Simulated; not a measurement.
The elements of this relaxed trial crystal are hidden behind letters.

```
lattice vectors (Å)
   5.1895    0.0000    0.0000
   0.0000    5.1895    0.0000
   0.0000    0.0000    5.1895
fractional positions
X 0.2249 0.2249 0.2249
X 0.0000 0.5000 0.5000
X 0.5000 0.5000 0.0000
X 0.5000 0.0000 0.5000
X 0.7751 0.2249 0.7751
X 0.7751 0.7751 0.2249
X 0.2249 0.7751 0.7751
Z 0.0000 0.0000 0.0000
```

The calculation used DFT PBE, scalar-relativistic, plane waves, PAW. The final run on the 8-atom cell used 420 eV, a Γ-centred 6×6×6 mesh, 0.10 eV smearing and no spin polarisation.

| Item | Value |
| --- | --- |
| Space group | P-43m (No. 215) |
| Conventional cell | a = 5.190 Å |
| Volume per atom | 17.47 Å³ |
| Density | 2.50 g/cm³ |
| Formation energy | +0.16 eV/atom |
| Gap on the 6×6×6 mesh of the 8-atom cell | 0 eV (a metal) |

Energies are uncorrected and count from the elements' standard states at the same level.

Problem. X is a p-block element of period 3 and Z is a p-block element of period 2. Which elements are they?

Solution. X = Si, Z = N, so the formula is Si7N. Density times volume gives a mean mass of 2.50 × 17.47/1.6605 = 26.3 u per atom, and this set has 26.3 u. Among the elements that the hints allow, noble gases aside, only these give it. Around Si on a site of symmetry 3m lie 1 N at 2.02 Å and 3 Si at 2.33 Å; around Si on a site of symmetry -42m lie 4 Si at 2.33 Å; N is surrounded by 4 Si at 2.02 Å.

Symmetry constrained the relaxation, so the result can be a saddle point. Another cell of the same search, in R-3m, lies 121 meV/atom lower, so this cell isn't the stable form at this level.

Wall times, where recorded: PBE single point (2 runs, 8 atoms), 3.2 s each; PBE cell relaxation (3 runs, 8 to 16 atoms), 2.6 to 47 s each. They ran on one thread of AMD EPYC 9R45 (Zen 5). Launch command: `dft run input.yaml --threads 1 --pin off --max-ram 2560MiB --backend cpu --events-out ev --progress --plain --runs-dir out`. The times give a sense of scale, and aren't a controlled comparison. The hosts were shared, and the program was a development build.
